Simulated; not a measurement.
Sn3Ge2Te5 (R-3m) at 2 levels of theory

One geometry, relaxed with PBE; plane waves with PAW potentials, scalar-relativistic. No spin polarisation. Gaps are the least over mesh and band path; pressure is positive in compression.

Space group R-3m:H (No. 166). a = 4.413 Å, b = 4.413 Å, c = 54.279 Å, α = 90.00°, β = 90.00°, γ = 120.00°
```tsv
atom	site	symmetry	x	y	z
Sn	3a	-3m	0.0000	0.0000	0.0000
Sn	6c	3m	0.3333	0.6667	0.8685
Ge	6c	3m	0.6667	0.3333	0.9342
Te	6c	3m	0.3333	0.6667	0.9647
Te	6c	3m	0.0000	0.0000	0.9037
Te	3b	-3m	0.6667	0.3333	0.8333
```

```tsv
level	cutoff (eV)	k mesh	gap (eV)	pressure (GPa)
PBE	420	12×12×12	0.17	0.0
```

What comes out on the same cell with LDA?

```csv
level,cutoff (eV),k mesh,gap (eV),pressure (GPa)
LDA,420,12×12×12,0.16,-3.6
```

Spin-orbit coupling matters for the bands of heavy elements and is left out.

It was reached by relaxing an invented guess, and it needn't be the stable form of this composition.

Wall-clock times with 10 atoms in the input, where recorded: LDA single point, 7.7 min; PBE single point, 7.8 min; PBE cell relaxation, 13 min. They ran on 4 threads of Intel Xeon at 2.5 GHz (Skylake/Cascade Lake). This isn't a like-for-like benchmark. The hosts were shared, and the program was a development build.
